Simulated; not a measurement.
This guess for TaC is about to be relaxed.

```cif
data_structure
_symmetry_space_group_name_H-M 'P-6m2'
_symmetry_Int_Tables_number 187
_cell_length_a 3.3617
_cell_length_b 3.3617
_cell_length_c 3.2449
_cell_angle_alpha 90.000
_cell_angle_beta 90.000
_cell_angle_gamma 120.000
_cell_volume 31.76
loop_
_atom_site_label
_atom_site_type_symbol
_atom_site_symmetry_multiplicity
_atom_site_Wyckoff_symbol
_atom_site_fract_x
_atom_site_fract_y
_atom_site_fract_z
_atom_site_occupancy
Ta1 Ta 1 e 0.66667 0.33333 0.00000 1
C1 C 1 d 0.33333 0.66667 0.50000 1
```

Theory: DFT PBE, scalar-relativistic, plane waves, PAW. Cutoff 420 eV, Gaussian smearing, Γ-centred meshes. Cell and atoms relax first on a coarse mesh and then on a finer one. In between, the cell is made exact in the group found at 0.06 Å. In metals the finer mesh still leaves noise of several meV/atom or more. The steps can't lower the symmetry of their start. No spin polarisation.

A guess keeps its type if space group and coordination stay and the shape of the cell changes little (axis ratios within about 15 %, angles within 6°); the volume may change.

Question: Does it keep its structure type, or change into something else?

Answer: It keeps its type. The symmetry stays P-6m2 (No. 187). The end has the tungsten carbide type. The volume per atom shrinks by 26.9 %, from 15.9 to 11.6 Å³. The shortest distance goes from 2.53 Å (Ta–C) to 2.27 Å (Ta–C). The ratio c/a of the conventional cell changes by a factor of 0.98. Counting neighbours within 15 % of an atom's shortest distance, the start has C 6, Ta 6 and the end C 6, Ta 6.

The last run used a 21×21×20 mesh (in the run's order of axes) for its 2-atom cell and Gaussian smearing of 0.10 eV. Spin–orbit coupling, which can matter for Ta, is left out. The cell is a metal run without spin; a magnetic state may lie lower. Symmetry constrained the relaxation, so the result can be a saddle point.

Wall times with 2 atoms in the input, where recorded: PBE single point, 1.4 s; PBE cell relaxation (2 runs), 9.1 to 98 s each. They ran on one thread of Arm Neoverse V2. Launch command: `dft run input.yaml --threads 1 --pin off --max-ram 2048MiB --backend cpu --events-out ev --progress --plain --runs-dir out`. This isn't a like-for-like benchmark. The hosts were shared, and the program was a development build.
